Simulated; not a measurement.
An input:

```yaml
crystal:
  lattice:
    - [0.0, 2.469906655, 2.469906655]
    - [2.469906655, 0.0, 2.469906655]
    - [2.469906655, 2.469906655, 0.0]
  atoms:
    - { symbol: Ni, position: [0.125, 0.125, 0.125], spin: 0.808 }
    - { symbol: Ni, position: [0.875, 0.875, 0.875], spin: 0.808 }
hamiltonian:
  xc: lda
  pseudopotentials:
    kind: paw
    paw:
      Ni: "pseudopotentials/Ni.paw"
basis:
  ecutwfc: 420
  fft_grid_basis: typed
kpoints:
  mp_grid: { grid: [18, 18, 18], shift: [0, 0, 0] }
magnetization:
  spin_polarized: true
scf:
  occupations: { method: fermi_dirac, width: 0.05 }
```

and its output:

```
Warning: the record states the generating functional pbe (its physics header spells it `PBE`), which answers neither for hamiltonian.xc's functional nor for the lda family's — results may be inconsistent (PPs are generated against a specific XC)
Engine: dft, x86_64-unknown-linux-gnu
Pseudopotentials: kind: paw
Pseudopotential: Ni, paw, valence charge 18, recommended cutoff 420 eV (normal) 
Functional definition: SPW92
  exchange = slater_x
  correlation = pw_c
Crystal: 2 atoms, lattice volume = 30.135 Å³
Basis set: ecut = 420 eV, 609 PW (Γ)
Bands: 23, of which v1, the nominal top of the filled ones, is band 18 counted from 1 (17 counted from 0)
Symmetry: 48 space group operations
Space group: Fd-3m (ITA 227), of the structure as read, at distance tolerance 3.1e-5 Å
Magnetic group: BNS 227.128 (UNI 1630), of the structure as read, at distance tolerance 3.1e-5 Å
k-points: 195 of 5832
Non-local potential: Ni, projectors of the file, l = 0: 3, l = 1: 2, l = 2: 3, l = 3: 1
PAW form: soft (Blöchl's): semilocal exchange-correlation on the pseudo side does not see the compensation charge
PAW frozen core: Ni, regenerated for the run's functional, and the local potential with it (the file was generated under x = pbe(κ = 0.804, μ = 0.2195149727645171), c = pbe(β = 0.06672455060314922))
PAW one-centre angular grid: Ni, 590 points (default); XC on 64 Gauss nodes
Initial density: superposition of atomic densities (chi_scale 0.1, normalization cell)
Starting moments: Σ|m| = 1.616 μB on 2 of 2 sites
Initial wavefunctions: pseudopotential atomic-orbital guess
Functional: x = slater, c = lda
iter 1 solved again at ethr=1.16e-3 eV; its pass at ethr=3.10e-3 eV (dr2=4.16e-1 eV) is discarded
SCF iter   1: F=—  HF=-11541.626022 eV  |F-HF|=—  |Δ(HF+E_count)|=         —  Δρ=5.90e-2 (↑1.99e-2 ↓5.90e-2)  dr2=4.21e-1  dr2_m=3.30e-1  M=1.847 μB ∫|m|=1.934 μB  β_m=0.30  ethr=1.16e-3  ⟨swp⟩=1.0  Hψ=46976  notcnv=0
Mixer restart at iter 1: flushing history
spin=Collinear: Kerker preconditioning applied to the charge; magnetization (m = ρ↑ − ρ↓) channel mixes plain (no charge-response kernel on spin).
SCF iter   2: F=—  HF=-11542.004698 eV  |F-HF|=—  |Δ(HF+E_count)|=   3.79e-1  Δρ=3.11e-2 (↑3.11e-2 ↓1.54e-2)  dr2=2.98e-1  dr2_m=8.95e-2  M=1.732 μB ∫|m|=1.830 μB  β_m=0.36  ethr=1.16e-3  ⟨swp⟩=2.2  Hψ=14496  notcnv=0
SCF iter   3: F=—  HF=-11542.898717 eV  |F-HF|=—  |Δ(HF+E_count)|=   8.94e-1  Δρ=2.27e-2 (↑2.27e-2 ↓1.14e-2)  dr2=3.01e-1  dr2_m=2.28e-2  M=1.682 μB ∫|m|=1.786 μB  β_m=0.66  ethr=8.28e-4  ⟨swp⟩=2.2  Hψ=13425  notcnv=0
SCF iter   4: F=—  HF=-11544.004350 eV  |F-HF|=—  |Δ(HF+E_count)|=    1.11e0  Δρ=2.63e-2 (↑1.31e-2 ↓2.63e-2)  dr2=4.01e-1  dr2_m=1.38e-2  M=1.523 μB ∫|m|=1.646 μB  β_m=0.80  ethr=8.28e-4  ⟨swp⟩=3.0  Hψ=15840  notcnv=0
SCF iter   5: F=—  HF=-11544.006888 eV  |F-HF|=—  |Δ(HF+E_count)|=   2.54e-3  Δρ=6.30e-3 (↑2.73e-3 ↓6.30e-3)  dr2=1.08e-2  dr2_m=2.23e-3  M=1.543 μB ∫|m|=1.669 μB  β_m=0.90  ethr=8.28e-4  ⟨swp⟩=3.0  Hψ=16984  notcnv=0  defer=3
SCF iter   6: F=—  HF=-11544.000017 eV  |F-HF|=—  |Δ(HF+E_count)|=   6.87e-3  Δρ=6.19e-3 (↑4.54e-3 ↓6.19e-3)  dr2=1.93e-2  dr2_m=2.33e-4  M=1.548 μB ∫|m|=1.679 μB  β_m=0.90  ethr=3.00e-5  ⟨swp⟩=2.1  Hψ=15438  notcnv=0  defer=7
SCF iter   7: F=—  HF=-11544.004108 eV  |F-HF|=—  |Δ(HF+E_count)|=   4.09e-3  Δρ=4.11e-4 (↑4.06e-4 ↓4.11e-4)  dr2=4.54e-5  dr2_m=3.37e-5  M=1.549 μB ∫|m|=1.680 μB  β_m=0.95  ethr=3.00e-5  ⟨swp⟩=2.0  Hψ=15121  notcnv=0  defer=7
SCF iter   8: F=—  HF=-11544.004145 eV  |F-HF|=—  |Δ(HF+E_count)|=   3.64e-5  Δρ=2.49e-4 (↑6.54e-5 ↓2.49e-4)  dr2=1.11e-5  dr2_m=5.36e-6  M=1.550 μB ∫|m|=1.681 μB  β_m=0.98  ethr=1.26e-7  ⟨swp⟩=2.6  Hψ=16818  notcnv=0  defer=7
SCF iter   9: F=—  HF=-11544.004145 eV  |F-HF|=—  |Δ(HF+E_count)|=   2.19e-7  Δρ=4.41e-5 (↑2.02e-5 ↓4.41e-5)  dr2=2.56e-7  dr2_m=2.39e-7  M=1.550 μB ∫|m|=1.681 μB  β_m=0.99  ethr=3.08e-8  ⟨swp⟩=2.2  Hψ=12365  notcnv=0  defer=7
SCF iter  10: F=—  HF=-11544.004145 eV  |F-HF|=—  |Δ(HF+E_count)|=   6.27e-8  Δρ=6.14e-6 (↑3.16e-6 ↓6.14e-6)  dr2=1.64e-8  dr2_m=7.61e-10  M=1.550 μB ∫|m|=1.681 μB  β_m=0.99  ethr=7.11e-10  ⟨swp⟩=2.1  Hψ=12923  notcnv=0  defer=7
SCF iter  11: F=-11544.004145 eV  HF=-11544.004145 eV  |F-HF|=2.05e-9  |Δ(HF+E_count)|=   1.05e-9  Δρ=2.60e-6 (↑1.14e-6 ↓2.60e-6)  dr2=2.56e-9  dr2_m=1.66e-10  M=1.550 μB ∫|m|=1.681 μB  ethr=4.57e-11  ⟨swp⟩=1.5  Hψ=24014  notcnv=0
SCF 1 converged in 11 iterations: F = -11544.004145 eV  dr2 = 2.56e-9
SCF converged after 11 iterations
Magnetization: 1.5501 μB (18.7750 up, 17.2250 down)
Absolute magnetization: 1.6824 μB (∫|ρ↑−ρ↓|, with the PAW one-centre terms)
Spin contamination: 0.0135 ħ² per cell (⟨S²⟩ above its minimum at these occupations)
Per-site moments (μB) at R_I (Å): [(0.7971073435258279, 0.8823382871350766), (0.797107343525828, 0.8823382871350766)]
Free energy (F): -11544.004145 eV
Harris-Foulkes:  -11544.004145 eV  (|F-HF|=2.05e-9)
Internal energy: -11543.978012 eV  (E = F + TS)
E sigma→0 (E₀):  -11543.991078 eV
Entropy (-TS):   -0.026133 eV (-13.067 meV/atom)
Fermi energy:    11.534644 eV
--- Per-component energies (eV) ---
  E_band       = -803.746378
  E_kinetic    = 566.469486
  E_local      = -8639.876275  (includes V_loc(G=0)·N_el)
  E_nonlocal   = 1282.461454
  E_hartree    = 3630.250142
  E_xc         = -166.593145
  E_vxc        = -215.620149  (∫ρ·V_xc dr)
  E_paw        = -3129.911820  (= ΣΔE_a)
  E_vpaw       = -1057.675990  (= ΣTr[D̂ρ^β])
  E_aug_tail   = 0.000872  (compensation charges beyond the density's cutoff)
  E_ewald      = -5087.646966
  E_core_change = 0.868241  (= ΣΔE_core)
  E_smearing   = -0.026133  (= −TS)
  E_closure    = 0.000000  (closes the sum)
  Σ components = -11544.004145   (vs F -11544.004145, Δ=0.00e0)
```

Launched by

```sh
dft run input.yaml --threads 2 --pin off --max-ram 5120MiB --backend cpu --events-out ev --progress --plain --runs-dir out
```

On 2 threads of Intel(R) Xeon(R) 6975P-C (Granite Rapids) (shared host) this took about 5 s of wall time and 9.4 s of CPU time.
